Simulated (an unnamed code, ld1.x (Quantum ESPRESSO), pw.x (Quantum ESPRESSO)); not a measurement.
# Equation-of-state test of one TM potential (S (Z = 16))

```json
{"Element": "sulfur (S)", "Generator": "ld1.x (Quantum ESPRESSO) 7.5", "Type": "norm-conserving Troullier–Martins (Kleinman–Bylander form)", "Functional": "PBE", "Relativity": "scalar-relativistic", "Frozen core": "[Ne]", "Valence charge": "6", "Reference configuration": "3s2 3p3 (charge +1)", "Partial waves": "3p (bound): rc 1.70 bohr; 3d channel at 0.5 Ry: rc 1.40 bohr; 3s (bound): rc 1.15 bohr", "Local potential": "the s channel", "Core correction": "Bessel-smoothed model core inside 1.05 bohr"}
```

Atomic tests: cutoffs needed: 55 Ry and 120 Ry (the cutoffs (Ry, on a coarse ladder) from which the occupation-weighted sum of valence levels, in a spherical-Bessel basis at the reference potential, stays within 10 and 1 mRy of its value at 400 Ry); ghost test: no extra level below or beside the all-electron valence levels (p, d, s, f tested) (spherical-Bessel basis up to 400 Ry, 20 bohr box); largest excitation error: +176 meV (all-electron minus pseudo) for 3s2 3p0, out of 7 test configurations.

Crystal test: fcc S in pw.x 7.5, no spin, 14³ k-points, Fermi–Dirac smearing 0.01 Ry, cutoffs 145/580 Ry. The reference is all-electron LAPW (unnamed code) with the same functional, mesh and smearing; V0 and B0 come from Birch–Murnaghan fits to the pressures at five volumes. Errors are pseudo minus all-electron; Δ is the rms difference of the E(V) curves that follow from these fits, minima aligned, over ±6 % about the mean V0. Mesh and smearing are coarse, so the numbers serve the comparison and aren't converged zero-temperature values; the lattice is a test structure that the element need not adopt.

```
V (Å³/atom)  P all-electron (GPa)  P pseudo (GPa)
     15.144                  4.26            4.02
     15.542                  1.94            1.71
     15.941                 -0.09           -0.30
     16.340                 -1.87           -2.07
     16.738                 -3.42           -3.62
```

All-electron: a0 = 3.994 Å (V0 = 15.92 Å³/atom), B0 = 76.3 GPa.

Pseudopotential: mean pressure error (GPa): -0.21; a0 (Å): 3.990; a0 error (%): -0.09; B0 error (%): +0.6; Δ (meV/atom): 0.7.

Task: At the middle volume, how do free energy and pressure move when the wave cutoff is lowered (ecutrho kept at four times it)?

Result:

```
cutoff (Ry)  shift of F (meV/atom)  shift of P (GPa)
         65                  +69.0             -0.39
         87                  +53.6             -0.95
        116                   +6.2             -0.61
```

The run at the middle volume (104 k-points, 8 iterations) took about 53 s on one core of a shared host (Neoverse-V1, 32 threads, 247 GiB, load 12).
